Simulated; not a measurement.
A crystal relaxed with r2SCAN has space group P-4m2 (No. 115) and a = 3.193 Å, c = 9.079 Å.

| atom | site | x | y | z |
| --- | --- | --- | --- | --- |
| Xx | 2e | 0.0000 | 0.0000 | 0.7683 |
| N | 2g | 0.0000 | 0.5000 | 0.8843 |
| Xx | 1b | 0.5000 | 0.5000 | 0.0000 |
| N | 2g | 0.0000 | 0.5000 | 0.3449 |
| In | 1c | 0.5000 | 0.5000 | 0.5000 |

With r2SCAN the gap is 2.51 eV and direct, at Γ. The PBE gap is direct at Γ: 2.07 eV. Meshes: r2SCAN 8×8×4, PBE 8×8×4. r2SCAN's ε∞ is 4.9 along x and y, 5.0 along z.

**Question.** Which element is Xx?
A. B
B. Al
C. Tl
D. Ga

**Answer.** B. Xx is Al: an ordered 8-atom cell of Al3InN4 on the zincblende lattice (P-4m2). Al has 4 N at 1.90–1.91 Å; N has 4 Al at 1.91 Å; Al has 4 N at 1.91 Å; N has 2 Al at 1.90 Å and 2 In at 2.13 Å; In has 4 N at 2.13 Å.

The calculation is spin-unpolarised, and the structure need not be a phase that has been made.

Spin-orbit coupling is left out, which matters wherever the heavy atoms make up the band edges.

Time and hardware: 5 timed runs behind this (inputs of 8 atoms) took 5 to 43 s of wall time each (median 21 s), on 4 threads of AMD EPYC 7R43 (Zen 3). Of these: PBE band structure, 5 s; r2SCAN relaxation, 25 s. This isn't a like-for-like benchmark. The hosts were shared, so the times are rough. The program was a development build.
